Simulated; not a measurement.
**Hf7O16 (cation vacancy in a fluorite host): one geometry, two states**

Aim: solve Hf7O16 (cation vacancy in a fluorite host) (derived from a known structure by a point defect) from each of its saved states, at one geometry and mesh, and see which is lowest and how they differ.

Program: an electronic-structure code. Level of theory: DFT, PBE, with U_eff = 7.86 eV on O p, plane waves, PAW. These are calculated values, not measurements.

### Step 1. The cell

It takes space group Fm-3m (No. 225, cubic). Conventional cell: a = 10.232 Å, b = 10.232 Å, c = 10.232 Å, α = 90.00°, β = 90.00°, γ = 90.00°. Around Hf (site symmetry mmm) lie 8 O at 2.21 to 2.22 Å. Hf (site symmetry m-3m) has 8 O at 2.22 Å as nearest neighbours. O (site symmetry 3m) has 3 Hf at 2.21 Å as nearest neighbours. Around O (site symmetry 3m) lie 4 Hf at 2.22 Å.

Its coordinates follow in the input file.

The states: A, O8 up, O10 up, O12 up, O22 up (collinear spin); B, O8 up, O9 up, O10 up, O12 up (collinear spin). Each run reads its own saved solution as saved_state.

### Step 2. Run from state A

The input, input.yaml:

```yaml
crystal:
  lattice:
    - [0.0, 5.1158219, 5.1158219]
    - [5.1158219, 0.0, 5.1158219]
    - [5.1158219, 5.1158219, 0.0]
  atoms:
    - { symbol: Hf, position: [0.0, 0.0, 0.5] }
    - { symbol: Hf, position: [0.0, 0.5, 0.0] }
    - { symbol: Hf, position: [0.0, 0.5, 0.5] }
    - { symbol: Hf, position: [0.5, 0.0, 0.0] }
    - { symbol: Hf, position: [0.5, 0.0, 0.5] }
    - { symbol: Hf, position: [0.5, 0.5, 0.0] }
    - { symbol: Hf, position: [0.5, 0.5, 0.5] }
    - { symbol: O, position: [0.125913375, 0.125913375, 0.125913375], spin: 1.0 }
    - { symbol: O, position: [0.125913375, 0.125913375, 0.622259874] }
    - { symbol: O, position: [0.125913375, 0.622259874, 0.125913375], spin: 1.0 }
    - { symbol: O, position: [0.125, 0.625, 0.625] }
    - { symbol: O, position: [0.622259874, 0.125913375, 0.125913375], spin: 1.0 }
    - { symbol: O, position: [0.625, 0.125, 0.625] }
    - { symbol: O, position: [0.625, 0.625, 0.125] }
    - { symbol: O, position: [0.625, 0.625, 0.625] }
    - { symbol: O, position: [0.375, 0.375, 0.375] }
    - { symbol: O, position: [0.375, 0.375, 0.875] }
    - { symbol: O, position: [0.375, 0.875, 0.375] }
    - { symbol: O, position: [0.377740126, 0.874086625, 0.874086625] }
    - { symbol: O, position: [0.875, 0.375, 0.375] }
    - { symbol: O, position: [0.874086625, 0.377740126, 0.874086625] }
    - { symbol: O, position: [0.874086625, 0.874086625, 0.377740126], spin: 1.0 }
    - { symbol: O, position: [0.874086625, 0.874086625, 0.874086625] }
kpoints:
  mp_grid: { grid: [3, 3, 3], shift: [0.0, 0.0, 0.0] }
magnetization:
  spin_polarized: true
scf:
  occupations: { method: fermi_dirac }
  lower_state_search: "off"
  max_iter: 200
hamiltonian:
  pseudopotentials: { kind: paw }
  xc: pbe
  hubbard:
    projectors: all-electron-ortho-atomic
    sites: [{ species: O, l: p, u_eff: 7.86 }]
basis:
  ecutwfc: 420
  fft_grid_basis: typed
output:
  forces: true
  stress: true
  eigenvalues: true
  bader: true
  populations: true
  elf: true
  write_potential: true
  volumetric_format: npy
  dos:
    e_range: [-12, 8]
    de: 0.05
    projected: { site_lists: { Hf: [Hf], O: [O] } }
checkpoint:
  read: saved_state
```

What it wrote, shortened:

```text
Warning: checkpoint.read: basis.xc_grid differs: saved 1, current 2 (points along each axis for each point of the dense box; where the key is left out runs that use forces, runs that use the stress, dielectric runs by a finite field, finite-displacement phonons, runs of [...]
Warning: RAYON_NUM_THREADS=4 ignored (pool sized by the plan → 4); use --threads N
Hf: projections on atomic orbitals take those of the free atom [Kr 4d10] 4f14 5s2 5p6 5d2 6s2, of charge +0.00 (hamiltonian.pseudopotentials.projection_atoms); the dataset's partial waves leave at most 4.9e-5 of an orbital's norm unspanned inside its sphere
O: projections on atomic orbitals take those of the free atom [He] 2s2 2p4, of charge +0.00 (hamiltonian.pseudopotentials.projection_atoms); the dataset's partial waves leave at most 1.9e-8 of an orbital's norm unspanned inside its sphere
[...]
Pseudopotentials: kind: paw
Pseudopotential: Hf, paw, valence charge 26, recommended cutoff 420 eV (normal), Hf.paw
Pseudopotential: O, paw, valence charge 6, recommended cutoff 420 eV (normal), O.paw
Functional definition: PBE
[...]
Crystal: 23 atoms, lattice volume = 267.779 Å³
Basis set: ecut = 420 eV, 5209 PW (Γ), exchange–correlation on 100×100×100 points (8 copies of the dense FFT grid, shifted against one another)
Bands: 170, of which v1, the nominal top of the filled ones, is band 139 counted from 1 (138 counted from 0)
Symmetry: 6 space group operations
Space group: R3m (ITA 160), of the structure as read, at distance tolerance 6.4e-5 Å
[...]
     5     Hf     24.2341    -0.0512
     6     Hf     24.1979    -0.0025
     7      O      6.4150     0.9372
     8      O      6.7835     0.0333
     9      O      6.4150     0.9372
    10      O      6.8316     0.0213
    11      O      6.4150     0.9372
    12      O      6.8316     0.0213
    13      O      6.8232    -0.0013
    14      O      6.8316     0.0213
    15      O      6.8362     0.0359
    16      O      6.8514     0.0308
    17      O      6.8362     0.0359
    18      O      6.8139     0.0910
    19      O      6.8362     0.0359
    20      O      6.8139     0.0910
    21      O      6.4191     0.9583
    22      O      6.8139     0.0910
  spilling = 0.002976 (of n_electrons = 278.000000)
--- Bader charges: 23 sites ---
  site symbol  charge [e]  shift [e]    m [muB]
     0     Hf      2.9141     0.0041    -0.0150
     1     Hf      2.9186     0.0042    -0.0254
     2     Hf      2.9141     0.0041    -0.0150
     3     Hf      2.9186     0.0042    -0.0254
     4     Hf      2.9141     0.0041    -0.0150
     5     Hf      2.9186     0.0042    -0.0254
     6     Hf      2.9459     0.0041     0.0001
     7      O     -0.8206     0.0014     0.9074
     8      O     -1.3534     0.0018     0.0281
     9      O     -0.8206     0.0014     0.9074
    10      O     -1.4630     0.0021     0.0192
    11      O     -0.8207     0.0014     0.9074
    12      O     -1.4630     0.0021     0.0192
    13      O     -1.4656     0.0021    -0.0032
    14      O     -1.4630     0.0021     0.0192
    15      O     -1.4678     0.0020     0.0338
    16      O     -1.4711     0.0020     0.0274
    17      O     -1.4678     0.0020     0.0338
    18      O     -1.3636     0.0018     0.0857
    19      O     -1.4678     0.0020     0.0338
    20      O     -1.3636     0.0018     0.0857
    21      O     -0.8085     0.0014     0.9302
    22      O     -1.3636     0.0018     0.0857
  estimated error of the sums over rays = 4.6e-4 e
```

Wall time 60 s (4 threads of an x86-64 CPU, shared host); peak memory 1.5 GiB.

### Step 3. State A: levels and charges

Counts of states in windows (eV from the Fermi level; tetrahedra), total and projected:

```csv
from,to,total,up,down,Hf d,O p
-8.0,-7.0,8.08,6.08,2.00,0.77,6.77
-7.0,-6.0,13.27,5.18,8.07,1.94,10.59
-6.0,-5.0,17.75,8.79,8.96,2.36,14.56
-5.0,-4.0,11.45,5.47,5.99,1.23,9.65
-4.0,-3.0,14.21,7.24,6.96,0.86,12.75
-3.0,-2.0,15.55,8.55,7.00,1.17,13.86
-2.0,-1.0,6.00,2.00,4.00,0.48,5.35
-1.0,0.0,2.00,1.00,1.00,0.12,1.79
0.0,1.0,1.00,0.00,1.00,0.25,0.71
1.0,2.0,2.73,0.00,2.73,0.70,1.90
2.0,3.0,0.27,0.00,0.27,0.05,0.20
3.0,4.0,9.57,5.77,3.80,8.16,1.01
4.0,5.0,17.52,8.23,9.29,15.56,1.56
```

By element, from the tables in the log (a charge is positive for electrons lost):

```csv
element,atoms,Bader charge (e),Bader volume (Å³),Löwdin charge (e),"Bader moment, size (μB)"
Hf,7,+2.91 to +2.95,9.6 to 9.7,+1.77 to +1.80,0.00 to 0.03
O,16,-1.47 to -0.81,11.8 to 13.9,-0.85 to -0.42,0.00 to 0.93
```

The Löwdin projection spills 0.3 % of the electrons and depends on the orbitals chosen; where it disagrees with Bader's partition, neither is an observable.

Occupation eigenvalues of the Hubbard shells (the six least like closed shells):

```csv
atom,shell,spin,eigenvalues
O8,p,up,0.91 0.91 0.96
O8,p,down,0.07 0.90 0.90
O10,p,up,0.91 0.91 0.96
O10,p,down,0.07 0.90 0.90
O12,p,up,0.91 0.91 0.96
O12,p,down,0.07 0.90 0.90
O19,p,up,0.85 0.85 0.90
O19,p,down,0.82 0.82 0.85
O21,p,up,0.85 0.85 0.90
O21,p,down,0.82 0.82 0.85
O22,p,up,0.92 0.92 0.96
O22,p,down,0.05 0.90 0.90
```

The main site moments: O8 up, O10 up, O12 up, O22 up.

### Step 4. State B: the run

input.yaml: that of step 2 with these lines changed.

```diff
@@ -13,7 +13,7 @@
     - { symbol: Hf, position: [0.5, 0.5, 0.5] }
-    - { symbol: O, position: [0.125913375, 0.125913375, 0.125913375], spin: 1.0 }
+    - { symbol: O, position: [0.125913375, 0.125913375, 0.125913375] }
     - { symbol: O, position: [0.125913375, 0.125913375, 0.622259874] }
-    - { symbol: O, position: [0.125913375, 0.622259874, 0.125913375], spin: 1.0 }
+    - { symbol: O, position: [0.125913375, 0.622259874, 0.125913375] }
     - { symbol: O, position: [0.125, 0.625, 0.625] }
-    - { symbol: O, position: [0.622259874, 0.125913375, 0.125913375], spin: 1.0 }
+    - { symbol: O, position: [0.622259874, 0.125913375, 0.125913375] }
     - { symbol: O, position: [0.625, 0.125, 0.625] }
@@ -27,4 +27,5 @@
     - { symbol: O, position: [0.874086625, 0.377740126, 0.874086625] }
-    - { symbol: O, position: [0.874086625, 0.874086625, 0.377740126], spin: 1.0 }
+    - { symbol: O, position: [0.874086625, 0.874086625, 0.377740126] }
     - { symbol: O, position: [0.874086625, 0.874086625, 0.874086625] }
+  symmetry: { detect: false, time_reversal: true }
 kpoints:
@@ -33,2 +34,3 @@
   spin_polarized: true
+  initial_magnetization: 4.0
 scf:
```

What it wrote, shortened:

```text
Warning: checkpoint.read: basis.xc_grid differs: saved 1, current 2 (points along each axis for each point of the dense box; where the key is left out runs that use forces, runs that use the stress, dielectric runs by a finite field, finite-displacement phonons, runs of [...]
Warning: RAYON_NUM_THREADS=4 ignored (pool sized by the plan → 4); use --threads N
Hf: projections on atomic orbitals take those of the free atom [Kr 4d10] 4f14 5s2 5p6 5d2 6s2, of charge +0.00 (hamiltonian.pseudopotentials.projection_atoms); the dataset's partial waves leave at most 4.9e-5 of an orbital's norm unspanned inside its sphere
O: projections on atomic orbitals take those of the free atom [He] 2s2 2p4, of charge +0.00 (hamiltonian.pseudopotentials.projection_atoms); the dataset's partial waves leave at most 1.9e-8 of an orbital's norm unspanned inside its sphere
[...]
[... 2 set-up lines as earlier in the session ...]
[...]
  spilling = 0.002997 (of n_electrons = 278.000000)
--- Bader charges: 23 sites ---
  site symbol  charge [e]  shift [e]    m [muB]
     0     Hf      2.9240     0.0041    -0.0200
     1     Hf      2.9240     0.0041    -0.0200
     2     Hf      2.9240     0.0041    -0.0200
     3     Hf      2.9240     0.0041    -0.0200
     4     Hf      2.9240     0.0041    -0.0200
     5     Hf      2.9240     0.0041    -0.0200
     6     Hf      2.9448     0.0041     0.0011
     7      O     -0.8142     0.0014     0.9049
     8      O     -0.8142     0.0014     0.9049
     9      O     -0.8142     0.0014     0.9049
    10      O     -1.4612     0.0021     0.0019
    11      O     -0.8142     0.0014     0.9049
    12      O     -1.4612     0.0021     0.0019
    13      O     -1.4612     0.0021     0.0019
    14      O     -1.4612     0.0021     0.0019
    15      O     -1.4694     0.0020     0.0437
    16      O     -1.4694     0.0020     0.0438
    17      O     -1.4694     0.0020     0.0438
    18      O     -1.3775     0.0018     0.0792
    19      O     -1.4694     0.0020     0.0438
    20      O     -1.3775     0.0018     0.0792
    21      O     -1.3775     0.0018     0.0792
    22      O     -1.3775     0.0018     0.0792
  estimated error of the sums over rays = 4.0e-4 e
```

Wall time 1.8 min (4 threads of an x86-64 CPU, shared host); peak memory 2 GiB.

### Step 5. What state B looks like

Counts of states in windows (eV from the Fermi level; tetrahedra), total and projected:

```csv
from,to,total,up,down,Hf d,O p
-8.0,-7.0,5.43,5.00,0.44,0.39,4.68
-7.0,-6.0,14.08,6.00,8.09,2.00,11.42
-6.0,-5.0,18.07,10.14,7.92,2.45,14.66
-5.0,-4.0,12.05,5.53,6.54,1.35,10.14
-4.0,-3.0,17.35,8.32,9.01,1.17,15.37
-3.0,-2.0,13.22,7.30,5.92,1.12,11.64
-2.0,-1.0,10.78,4.71,6.09,0.55,9.94
-1.0,0.0,0.00,0.00,0.00,0.00,0.00
0.0,1.0,0.00,0.00,0.00,0.00,0.00
1.0,2.0,2.04,0.00,2.04,0.65,1.27
2.0,3.0,1.96,0.00,1.96,0.51,1.35
3.0,4.0,2.85,2.16,0.69,2.32,0.36
4.0,5.0,22.25,11.56,10.70,19.77,1.85
5.0,6.0,2.90,0.27,2.63,2.00,0.77
```

Gathered by element (positive charge: electrons given up):

```csv
element,atoms,Bader charge (e),Bader volume (Å³),Löwdin charge (e),"Bader moment, size (μB)"
Hf,7,+2.92 to +2.94,9.6 to 9.7,+1.78 to +1.80,0.00 to 0.02
O,16,-1.47 to -0.81,11.9 to 14.1,-0.84 to -0.40,0.00 to 0.90
```

The Löwdin projection spills 0.3 % of the electrons and depends on the orbitals chosen; where it disagrees with Bader's partition, neither is an observable.

Occupation eigenvalues of the Hubbard shells (the six least like closed shells):

```csv
atom,shell,spin,eigenvalues
O8,p,up,0.91 0.91 0.96
O8,p,down,0.06 0.90 0.90
O9,p,up,0.91 0.91 0.96
O9,p,down,0.06 0.90 0.90
O10,p,up,0.91 0.91 0.96
O10,p,down,0.06 0.90 0.90
O12,p,up,0.91 0.91 0.96
O12,p,down,0.06 0.90 0.90
O19,p,up,0.85 0.85 0.90
O19,p,down,0.83 0.83 0.86
O21,p,up,0.85 0.85 0.90
O21,p,down,0.83 0.83 0.86
```

The main site moments: O8 up, O9 up, O10 up, O12 up.

### Step 6. Comparison

```csv
state,free energy (meV/atom),largest site moment (μB),size of the net moment (μB/cell),gap (eV),pressure (GPa),largest force (eV/Å),SCF cycles
A,30.7,0.93,4.00,1.34,0.3,5.89,9
B,0.0,0.90,4.00,2.45,-0.1,4.85,12
```

**Reading.** State B wins by 30.7 meV per atom over A. Every run converged, so convergence alone does not show that a state is the lowest.
